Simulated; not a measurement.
**Surface bands of Si(111)-(1x1)-Ag, top site, H below**

Wanted: the surface levels of Si(111)-(1x1)-Ag, top site, H below, and its levels against the vacuum.

Calculated with an electronic-structure code; plane-wave DFT, PBE, built-in PAW, in the first sound run; inputs show where later runs differ.

## (1) The structure

The cell holds 12 atoms: 1 H, 10 Si and 1 Ag. Cell: a = 3.840 Å, b = 3.840 Å, c = 35.384 Å, α = 90.0°, β = 90.0°, γ = 120.0°. Vacuum lies along c.

## (2) Relaxing the slab

The structure is relaxed first, because levels and dipoles at a surface follow the positions of the outer atoms.

input.yaml reads:

```yaml
crystal:
  lattice:
    - [3.83958982, 0.0, 0.0]
    - [-1.91979491, 3.32518233, 0.0]
    - [0.0, 0.0, 35.3838008372]
  atoms:
    - { symbol: H, position: [0.0, 0.0, 0.2543536813] }
    - { symbol: Si, position: [0.0, 0.0, 0.2967459615] }
    - { symbol: Si, position: [0.66666667, 0.33333333, 0.3188960124] }
    - { symbol: Si, position: [0.66666667, 0.33333333, 0.3853461652] }
    - { symbol: Si, position: [0.33333333, 0.66666667, 0.4074962161] }
    - { symbol: Si, position: [0.33333333, 0.66666667, 0.4739463689] }
    - { symbol: Si, position: [0.0, 0.0, 0.4960964198] }
    - { symbol: Si, position: [0.0, 0.0, 0.5625465726] }
    - { symbol: Si, position: [0.66666667, 0.33333333, 0.5846966235] }
    - { symbol: Si, position: [0.66666667, 0.33333333, 0.6511467763] }
    - { symbol: Si, position: [0.33333333, 0.66666667, 0.6732968272] }
    - { symbol: Ag, position: [0.33333333, 0.66666667, 0.7456463187] }
kpoints:
  mp_grid: { grid: [12, 12, 1] }
hamiltonian:
  xc: pbe
scf:
  occupations: { method: fermi_dirac, width: 0.1 }
  convergence: { dr2_threshold: 1.0e-08 }
efield:
  axis: 3
  dipole_correction: true
  ramp_position: 0.97
  ramp_width: 0.06
relax:
  f_tol: 0.01
  max_steps: 60
  constraints: [{ sites: [1, 2, 3, 4] }]
output:
  write_potential: true
  write_density: true
  volumetric_format: npy
```

Launch:

```
$ dft run input.yaml --threads 4 --pin off --max-ram 6144MiB --backend cpu --events-out ev --progress --plain --runs-dir out
```

Numbers of over 12 decimals in the logs are rounded to 6 here.

The program printed:

```text
Engine: dft, x86_64-unknown-linux-gnu
Pseudopotentials: kind: paw
Pseudopotential: H, paw, valence charge 1, recommended cutoff 420 eV (normal), H.paw
Pseudopotential: Si, paw, valence charge 4, recommended cutoff 420 eV (normal), Si.paw
Pseudopotential: Ag, paw, valence charge 19, recommended cutoff 420 eV (normal), Ag.paw
Functional definition: PBE
  parameter kappa = 0.804
  parameter beta = 0.066725
  exchange = pbe_x(kappa = kappa, mu = beta*pi^2/3)
  correlation = pbe_c(beta = beta)
Crystal: 12 atoms, lattice volume = 451.757 Å³
Basis set: ecut = 420 eV, 8795 PW (Γ), exchange–correlation on 54×54×480 points (8 copies of the dense FFT grid, shifted against one another)
Bands: 42, of which v1, the nominal top of the filled ones, is band 30 counted from 1 (29 counted from 0)
Symmetry: 6 space group operations
Space group: P3m1 (ITA 156), of the structure as read, at distance tolerance 7.7e-5 Å
k-points: 19 of 144 (time reversal used)
Non-local potential: H, projectors of the file, l = 0: 2, l = 1: 1
Non-local potential: Si, projectors of the file, l = 0: 2, l = 1: 2, l = 2: 2
Non-local potential: Ag, projectors of the file, l = 0: 3, l = 1: 2, l = 2: 2, l = 3: 1
PAW form: soft (Blöchl's): semilocal exchange-correlation on the pseudo side does not see the compensation charge
PAW one-centre angular grid: H, 110 points (default); XC on 64 Gauss nodes
PAW one-centre angular grid: Si, 110 points (default); XC on 64 Gauss nodes
PAW one-centre angular grid: Ag, 590 points (default); XC on 64 Gauss nodes
Initial density: superposition of atomic densities (neutral atoms: chi_scale 0, normalization atom), corrected by the library's trained network
Initial wavefunctions: pseudopotential atomic-orbital guess
Functional: x = pbe(κ = 0.804, μ = 0.219515), c = pbe(β = 0.066725)
SCF iter   1: F=—  HF=-13963.082295 eV  |F-HF|=—  |Δ(HF+E_count)|=         —  Δρ=2.33e-3  dr2=4.00e-1  ethr=1.77e-3  p=0.040 e·Å  D=1.59e-2 V/Å  ΔV_dip=-0.56 eV  dr2_dipole=2.09e-2  V_vac-E_F(+/−)=3.49/4.05 eV  ⟨swp⟩=10.3  Hψ=4815  notcnv=0
efield: sawtooth ramp at fractional position 0.9700 (set: `efield.ramp_position`, or a place that a band, a saddle search or an elastic batch's reference lends), width 0.0600; the density the first Hamiltonian is built on has a dipole p = 0.040 e·Å; the dipole correction subtracts the counter field D = 1.59e-2 V/Å, which shifts the + side's vacuum level by -0.56 eV against the − side's; the planar-averaged density in the ramp window peaks in size at 1.7e-5 e/Å³
preconditioner: auto → LDOS  [insulator: Δε(μ)=0.489 eV  Ē_g=7.569 eV  σ=0.100 eV  W_gap=0.79  n_scr=50 (ndim 8)  ℏωp=12.6 eV  f_vac=0.438  D(μ)=0.23/eV (n_scr^D=2)  ε∞_Penn≈3.8  β→1.0]
SCF iter   2: F=—  HF=-13963.629914 eV  |F-HF|=—  |Δ(HF+E_count)|=   5.48e-1  Δρ=7.80e-3  dr2=6.85e0  ethr=6.67e-4  p=0.165 e·Å  D=6.59e-2 V/Å  ΔV_dip=-2.33 eV  dr2_dipole=7.81e-3  V_vac-E_F(+/−)=3.88/6.21 eV  ⟨swp⟩=6.1  Hψ=1944  notcnv=0  defer=21  recentre
SCF iter   3: F=—  HF=-13963.051530 eV  |F-HF|=—  |Δ(HF+E_count)|=   5.78e-1  Δρ=6.71e-4  dr2=9.10e-3  ethr=6.67e-4  p=0.049 e·Å  D=1.95e-2 V/Å  ΔV_dip=-0.69 eV  dr2_dipole=1.94e-3  V_vac-E_F(+/−)=3.55/4.24 eV  ⟨swp⟩=5.4  Hψ=1846  notcnv=0  defer=15
SCF iter   4: F=—  HF=-13963.051733 eV  |F-HF|=—  |Δ(HF+E_count)|=   2.02e-4  Δρ=4.66e-4  dr2=1.01e-2  ethr=1.52e-5  p=0.070 e·Å  D=2.79e-2 V/Å  ΔV_dip=-0.99 eV  dr2_dipole=6.97e-5  V_vac-E_F(+/−)=3.42/4.41 eV  ⟨swp⟩=2.2  Hψ=1330  notcnv=0  defer=13
SCF iter   5: F=—  HF=-13963.050718 eV  |F-HF|=—  |Δ(HF+E_count)|=   1.01e-3  Δρ=2.40e-4  dr2=8.01e-4  ethr=1.52e-5  p=0.067 e·Å  D=2.69e-2 V/Å  ΔV_dip=-0.95 eV  dr2_dipole=4.09e-7  V_vac-E_F(+/−)=3.43/4.38 eV  ⟨swp⟩=2.0  Hψ=915  notcnv=0  defer=13
SCF iter   6: F=—  HF=-13963.050784 eV  |F-HF|=—  |Δ(HF+E_count)|=   6.63e-5  Δρ=7.53e-5  dr2=8.45e-5  ethr=1.34e-6  p=0.072 e·Å  D=2.88e-2 V/Å  ΔV_dip=-1.02 eV  dr2_dipole=4.38e-6  V_vac-E_F(+/−)=3.38/4.40 eV  ⟨swp⟩=2.1  Hψ=1133  notcnv=0  defer=13
SCF iter   7: F=—  HF=-13963.050793 eV  |F-HF|=—  |Δ(HF+E_count)|=   9.02e-6  Δρ=3.33e-5  dr2=3.84e-5  ethr=1.41e-7  p=0.073 e·Å  D=2.93e-2 V/Å  ΔV_dip=-1.04 eV  dr2_dipole=7.73e-6  V_vac-E_F(+/−)=3.36/4.40 eV  ⟨swp⟩=2.0  Hψ=1171  notcnv=0  defer=13
SCF iter   8: F=—  HF=-13963.050812 eV  |F-HF|=—  |Δ(HF+E_count)|=   1.89e-5  Δρ=1.54e-5  dr2=1.97e-6  ethr=6.41e-8  p=0.073 e·Å  D=2.93e-2 V/Å  ΔV_dip=-1.04 eV  dr2_dipole=2.31e-7  V_vac-E_F(+/−)=3.35/4.39 eV  ⟨swp⟩=1.9  Hψ=860  notcnv=0  defer=13
SCF iter   9: F=—  HF=-13963.050857 eV  |F-HF|=—  |Δ(HF+E_count)|=   4.46e-5  Δρ=6.31e-6  dr2=6.01e-7  ethr=3.28e-9  p=0.073 e·Å  D=2.93e-2 V/Å  ΔV_dip=-1.04 eV  dr2_dipole=2.17e-8  V_vac-E_F(+/−)=3.35/4.39 eV  ⟨swp⟩=2.1  Hψ=1220  notcnv=0  defer=15
SCF iter  10: F=—  HF=-13963.050857 eV  |F-HF|=—  |Δ(HF+E_count)|=   5.86e-8  Δρ=2.96e-6  dr2=1.04e-7  ethr=1.00e-9  p=0.073 e·Å  D=2.93e-2 V/Å  ΔV_dip=-1.04 eV  dr2_dipole=1.11e-8  V_vac-E_F(+/−)=3.35/4.39 eV  ⟨swp⟩=2.0  Hψ=1089  notcnv=0  defer=15
SCF iter  11: F=—  HF=-13963.050857 eV  |F-HF|=—  |Δ(HF+E_count)|=   5.48e-9  Δρ=1.47e-6  dr2=2.15e-8  ethr=1.74e-10  p=0.073 e·Å  D=2.93e-2 V/Å  ΔV_dip=-1.04 eV  dr2_dipole=2.39e-9  V_vac-E_F(+/−)=3.35/4.39 eV  ⟨swp⟩=2.0  Hψ=1121  notcnv=0  defer=15
SCF iter  12: F=-13963.050857 eV  HF=-13963.050857 eV  |F-HF|=9.68e-10  |Δ(HF+E_count)|=   7.23e-9  Δρ=5.88e-7  dr2=1.95e-9  ethr=1.67e-11  p=0.073 e·Å  D=2.93e-2 V/Å  ΔV_dip=-1.04 eV  dr2_dipole=5.96e-10  V_vac-E_F(+/−)=3.35/4.39 eV  ⟨swp⟩=8.5  Hψ=4722  notcnv=0
SCF 1 converged in 12 iterations: F = -13963.050857 eV  dr2 = 1.95e-9
  greatest PAW one-centre occupation: 1.000 electrons in one spin orbital (limit 2), on the Ag atom at site 11 (counted from 0), in its partial waves of l = 0
relax step   1: F+E_penalty+E_count = -13963.05085662 eV  Δ(F+E_penalty+E_count) = +0.000e0 eV  max|allowed force component| = 6.709e-1 eV/Å  Δτ_max = 0.0000 Å  (12 SCF iters, accepted)
Initial density: handed on by an earlier stage of this run
Initial wavefunctions: those handed on with the density
iter 1 solved again at ethr=5.81e-5 eV; its pass at ethr=3.10e-3 eV (dr2=3.49e-2 eV) is discarded
SCF iter   1: F=—  HF=-13963.113886 eV  |F-HF|=—  |Δ(HF+E_count)|=         —  Δρ=2.66e-3  dr2=3.78e-2  ethr=5.81e-5  p=0.073 e·Å  D=2.93e-2 V/Å  ΔV_dip=-1.04 eV  dr2_dipole=1.08e-3  V_vac-E_F(+/−)=3.32/4.36 eV  ⟨swp⟩=1.4  Hψ=2935  notcnv=0  defer=16
[...]
SCF 3 converged in 9 iterations: F = -13963.113087 eV  dr2 = 8.39e-9
relax step   3: F+E_penalty+E_count = -13963.11308701 eV  Δ(F+E_penalty+E_count) = -5.639e-3 eV  max|allowed force component| = 8.319e-2 eV/Å  Δτ_max = 0.0417 Å  (9 SCF iters, accepted)
[...]
relax step   4: F+E_penalty+E_count = -13963.11168280 eV  Δ(F+E_penalty+E_count) = +1.404e-3 eV  max|allowed force component| = 1.916e-1 eV/Å  Δτ_max = 0.0250 Å  (9 SCF iters, rejected (line search))
SCF iter   1: F=—  HF=-13963.113696 eV  |F-HF|=—  |Δ(HF+E_count)|=         —  Δρ=3.06e-4  dr2=7.12e-4  ethr=1.03e-5  p=0.081 e·Å  D=3.25e-2 V/Å  ΔV_dip=-1.15 eV  dr2_dipole=1.03e-6  V_vac-E_F(+/−)=3.23/4.38 eV  ⟨swp⟩=2.6  Hψ=1796  notcnv=0  defer=16
efield: sawtooth ramp at fractional position 0.9700 (set: `efield.ramp_position`, or a place that a band, a saddle search or an elastic batch's reference lends), width 0.0600; the density the first Hamiltonian is built on has a dipole p = 0.081 e·Å; the dipole correction subtracts the counter field D = 3.25e-2 V/Å, which shifts the + side's vacuum level by -1.15 eV against the − side's; the planar-averaged density in the ramp window peaks in size at 8.9e-7 e/Å³
preconditioner: auto → LDOS  [insulator: Δε(μ)=0.661 eV  Ē_g=7.567 eV  σ=0.100 eV  W_gap=0.91  n_scr=50 (ndim 8)  ℏωp=12.6 eV  f_vac=0.440  D(μ)=0.09/eV (n_scr^D=2)  ε∞_Penn≈3.8  β→1.0]
SCF iter   2: F=—  HF=-13963.114049 eV  |F-HF|=—  |Δ(HF+E_count)|=   3.53e-4  Δρ=2.59e-4  dr2=2.85e-3  ethr=1.19e-6  p=0.080 e·Å  D=3.21e-2 V/Å  ΔV_dip=-1.14 eV  dr2_dipole=1.25e-6  V_vac-E_F(+/−)=3.26/4.39 eV  ⟨swp⟩=2.7  Hψ=1628  notcnv=0  defer=16  recentre
SCF iter   3: F=—  HF=-13963.113617 eV  |F-HF|=—  |Δ(HF+E_count)|=   4.32e-4  Δρ=1.41e-4  dr2=3.22e-4  ethr=1.19e-6  p=0.081 e·Å  D=3.24e-2 V/Å  ΔV_dip=-1.15 eV  dr2_dipole=1.30e-6  V_vac-E_F(+/−)=3.24/4.38 eV  ⟨swp⟩=2.2  Hψ=1221  notcnv=0  defer=16
SCF iter   4: F=—  HF=-13963.113587 eV  |F-HF|=—  |Δ(HF+E_count)|=   3.00e-5  Δρ=2.97e-5  dr2=2.35e-5  ethr=5.37e-7  p=0.081 e·Å  D=3.22e-2 V/Å  ΔV_dip=-1.14 eV  dr2_dipole=1.04e-6  V_vac-E_F(+/−)=3.24/4.38 eV  ⟨swp⟩=2.0  Hψ=958  notcnv=0  defer=16
SCF iter   5: F=—  HF=-13963.113582 eV  |F-HF|=—  |Δ(HF+E_count)|=   4.81e-6  Δρ=1.11e-5  dr2=1.78e-6  ethr=3.91e-8  p=0.080 e·Å  D=3.22e-2 V/Å  ΔV_dip=-1.14 eV  dr2_dipole=6.36e-8  V_vac-E_F(+/−)=3.24/4.38 eV  ⟨swp⟩=2.1  Hψ=1083  notcnv=0  defer=16
SCF iter   6: F=—  HF=-13963.113639 eV  |F-HF|=—  |Δ(HF+E_count)|=   5.71e-5  Δρ=5.47e-6  dr2=1.86e-7  ethr=2.96e-9  p=0.081 e·Å  D=3.22e-2 V/Å  ΔV_dip=-1.14 eV  dr2_dipole=4.97e-8  V_vac-E_F(+/−)=3.24/4.38 eV  ⟨swp⟩=2.0  Hψ=1131  notcnv=0  defer=16
SCF iter   7: F=—  HF=-13963.113639 eV  |F-HF|=—  |Δ(HF+E_count)|=   1.59e-8  Δρ=2.54e-6  dr2=9.28e-8  ethr=3.11e-10  p=0.080 e·Å  D=3.22e-2 V/Å  ΔV_dip=-1.14 eV  dr2_dipole=6.65e-9  V_vac-E_F(+/−)=3.24/4.38 eV  ⟨swp⟩=2.0  Hψ=1146  notcnv=0  defer=16
SCF iter   8: F=—  HF=-13963.113639 eV  |F-HF|=—  |Δ(HF+E_count)|=   1.64e-9  Δρ=1.18e-6  dr2=1.24e-8  ethr=1.55e-10  p=0.080 e·Å  D=3.22e-2 V/Å  ΔV_dip=-1.14 eV  dr2_dipole=3.39e-11  V_vac-E_F(+/−)=3.24/4.38 eV  ⟨swp⟩=1.9  Hψ=871  notcnv=0  defer=16
SCF iter   9: F=-13963.113639 eV  HF=-13963.113639 eV  |F-HF|=3.64e-10  |Δ(HF+E_count)|=   3.41e-9  Δρ=4.63e-7  dr2=2.07e-9  ethr=1.67e-11  p=0.080 e·Å  D=3.22e-2 V/Å  ΔV_dip=-1.14 eV  dr2_dipole=2.62e-13  V_vac-E_F(+/−)=3.24/4.38 eV  ⟨swp⟩=8.3  Hψ=4606  notcnv=0
SCF 5 converged in 9 iterations: F = -13963.113639 eV  dr2 = 2.07e-9
relax step   5: F+E_penalty+E_count = -13963.11363889 eV  Δ(F+E_penalty+E_count) = -5.519e-4 eV  max|allowed force component| = 3.454e-3 eV/Å  Δτ_max = 0.0125 Å  (9 SCF iters, accepted)
NSCF: frozen V_eff on 19 k-points
the band table was solved once a step of the walk had ended and its energy, with any forces and stress, was formed, with the checks that follow a solve (4545 applications of the Hamiltonian). They found nothing against the state; the energy, forces and stress were not computed again (output.eigenvalues in the input reference)
WARN: The output density's exchange-correlation potential varies sharply where the density is thin. Do not read a vacuum level from v_tot or v_xc, or from such a field of the output density. On a cell that repeats whose density bears no net charge and no dipole along the vacuum's axis use v_es (v_loc + v_h of the components); under efield.dipole_correction with no amplitude use v_es + v_field, which holds any externa [...]
SCF converged after 9 iterations
Free energy (F): -13963.113639 eV
Harris-Foulkes:  -13963.113639 eV  (|F-HF|=3.64e-10)
Internal energy: -13963.108457 eV  (E = F + TS)
E sigma→0 (E₀):  -13963.111048 eV
Entropy (-TS):   -0.005181 eV (-0.432 meV/atom)
Fermi energy:    1.534560 eV
Dipole field:    D = 0.032228 V/Å  (p = 0.080460 e·Å, saw-weighted, corrected)
Work function:   Φ+ = 3.2440 eV   Φ− = 4.3844 eV
Levels:          The Fermi level and band energies are counted from a zero that moves with the ramp; work functions are not
--- Per-component energies (eV) ---
  E_band       = -677.481978
  E_kinetic    = 943.169052
  E_local      = -34436.687623  (includes V_loc(G=0)·N_el)
  E_nonlocal   = 342.276966
  E_hartree    = 16814.165837
  E_xc         = -743.033487
  E_vxc        = -710.012677  (∫ρ·V_xc dr)
  E_paw        = -9032.143913  (= ΣΔE_a)
  E_vpaw       = -440.215204  (= ΣTr[D̂ρ^β])
  E_aug_tail   = -0.000849  (compensation charges beyond the density's cutoff)
  E_efield     = 0.001297  (sawtooth field / dipole correction)
  E_vefield    = -4.347054  (∫n·V_field dr)
  E_ewald      = 12149.144264
  E_smearing   = -0.005181  (= −TS)
  E_closure    = -0.000000  (closes the sum)
  Σ components = -13963.113639   (vs F -13963.113639, Δ=0.00e0)
--- Forces (eV/Å), atoms counted from 1 ---
  atom   1  H     -0.00000000     0.00000000     0.00001354
  atom   2  Si    -0.00000000     0.00000000     0.06824871
  atom   3  Si     0.00000000     0.00000000    -0.18211643
  atom   4  Si     0.00000000    -0.00000000    -0.02401589
  atom   5  Si     0.00000000    -0.00000000     0.13660194
  atom   6  Si     0.00000000     0.00000000     0.00016595
  atom   7  Si     0.00000000    -0.00000000    -0.00047984
  atom   8  Si     0.00000000     0.00000000     0.00007016
  atom   9  Si     0.00000000     0.00000000     0.00112320
  atom  10  Si     0.00000000     0.00000000    -0.00175453
  atom  11  Si    -0.00000000     0.00000000    -0.00130940
  atom  12  Ag     0.00000000     0.00000000     0.00345417
  max |Σ_I F_I| component: 1.58e-6 eV/Å
--- Band table (eV; the first three rows and the last of 19) ---
  k-point 0: bands = [... 26 lower, 1.0311, 1.0311, 1.2758, 1.2758, 1.9359, 2.9602, 3.1828, 3.4881, ... 8 higher]
  k-point 1: bands = [... 26 lower, 0.5830, 0.7249, 0.9130, 1.1744, 1.9655, 3.4615, 3.6545, 3.7296, ... 8 higher]
  k-point 2: bands = [... 26 lower, 0.2371, 0.4241, 0.6080, 0.8992, 2.0016, 3.1975, 3.4436, 3.7160, ... 8 higher]
  k-point 18: bands = [... 26 lower, -1.1034, -1.0162, -0.8515, 0.5509, 3.2065, 3.3027, 3.3084, 3.9259, ... 8 higher]
--- Relaxed structure (5 steps of the walk, 4 accepted, 0 SCFs on fresh bases) ---
  F+E_penalty+E_count = -13963.11363889 eV   max|allowed force component| = 3.454e-3 eV/Å
  atoms:
    - { symbol: H, position: [0, 0, 0.254231] }
    - { symbol: Si, position: [0.0, 0.0, 0.2967459615] }
    - { symbol: Si, position: [0.666667, 0.333333, 0.3188960124] }
    - { symbol: Si, position: [0.666667, 0.333333, 0.3853461652] }
    - { symbol: Si, position: [0.333333, 0.666667, 0.4074962161] }
    - { symbol: Si, position: [0.333333, 0.666667, 0.474422] }
    - { symbol: Si, position: [0, 0, 0.497016] }
    - { symbol: Si, position: [0, 0.0, 0.563953] }
    - { symbol: Si, position: [0.666667, 0.333333, 0.586415] }
    - { symbol: Si, position: [0.666667, 0.333333, 0.653632] }
    - { symbol: Si, position: [0.333333, 0.666667, 0.675050] }
    - { symbol: Ag, position: [0.333333, 0.666667, 0.743378] }
```

Wall time 31 s (4 threads of Intel Xeon Platinum 8488C (Sapphire Rapids), shared host); peak memory 1 GiB.

Step by step:

| step | energy less that of the first step (eV) | largest force component (eV/Å) |
| --- | --- | --- |
| 1 | 0.0000 | 0.6709 |
| 2 | -0.0566 | 0.2773 |
| 3 | -0.0622 | 0.0832 |
| 4 | -0.0608 | 0.1916 |
| 5 | -0.0628 | 0.0035 |

Relaxation step 4 was tried and not accepted.

Forces are held to the 6 operations that the run works with; a distortion that breaks them can't arise in this run.

The atoms that moved most (Å):

| atom | dx | dy | dz | length |
| --- | --- | --- | --- | --- |
| Si10 | 0.000 | 0.000 | 0.088 | 0.088 |
| Ag12 | 0.000 | 0.000 | -0.080 | 0.080 |
| Si11 | 0.000 | 0.000 | 0.062 | 0.062 |
| Si9 | 0.000 | 0.000 | 0.061 | 0.061 |
| Si8 | 0.000 | 0.000 | 0.050 | 0.050 |
| Si7 | 0.000 | 0.000 | 0.033 | 0.033 |
| Si6 | 0.000 | 0.000 | 0.017 | 0.017 |

Final coordinates:

```cif
data_structure
_symmetry_space_group_name_H-M 'P 1'
_symmetry_Int_Tables_number 1
_cell_length_a 3.8396
_cell_length_b 3.8396
_cell_length_c 35.3838
_cell_angle_alpha 90.000
_cell_angle_beta 90.000
_cell_angle_gamma 120.000
_cell_volume 451.76
loop_
_atom_site_label
_atom_site_type_symbol
_atom_site_fract_x
_atom_site_fract_y
_atom_site_fract_z
_atom_site_occupancy
H1 H 0.00000 0.00000 0.25423 1
Si2 Si 0.00000 0.00000 0.29675 1
Si3 Si 0.66667 0.33333 0.31890 1
Si4 Si 0.66667 0.33333 0.38535 1
Si5 Si 0.33333 0.66667 0.40750 1
Si6 Si 0.33333 0.66667 0.47442 1
Si7 Si 0.00000 0.00000 0.49702 1
Si8 Si 0.00000 0.00000 0.56395 1
Si9 Si 0.66667 0.33333 0.58641 1
Si10 Si 0.66667 0.33333 0.65363 1
Si11 Si 0.33333 0.66667 0.67505 1
Ag12 Ag 0.33333 0.66667 0.74338 1
```

Numbers from this step:

```yaml
energy_at_zero_smearing: -13963.1110 eV
dipole_along_the_normal: 0.08046 e·Å
step_between_the_vacuum_levels: -1.140 eV
```

The relaxation took 5 steps and lowered the energy by 0.063 eV; the largest force on the free atoms ends at 0.0035 eV/Å.

The gap is 0.66 eV.

(Part 1 of 3 ends here.)

[Logs are printed without paths, hosts, clocks, repeated set-up lines and the standing remarks that a program may print on its own settings, such as how far it seeks lower states.]

[Hosts, paths, dates, database ids (printed as entryN), source tags and the programs' standing remarks are cut or masked in the printed files.]

[Maps of the electrostatic potential energy from the program leave out the sawtooth potential of an applied field or a dipole correction, so their vacuum need not be flat; planar profiles and work functions include it.]
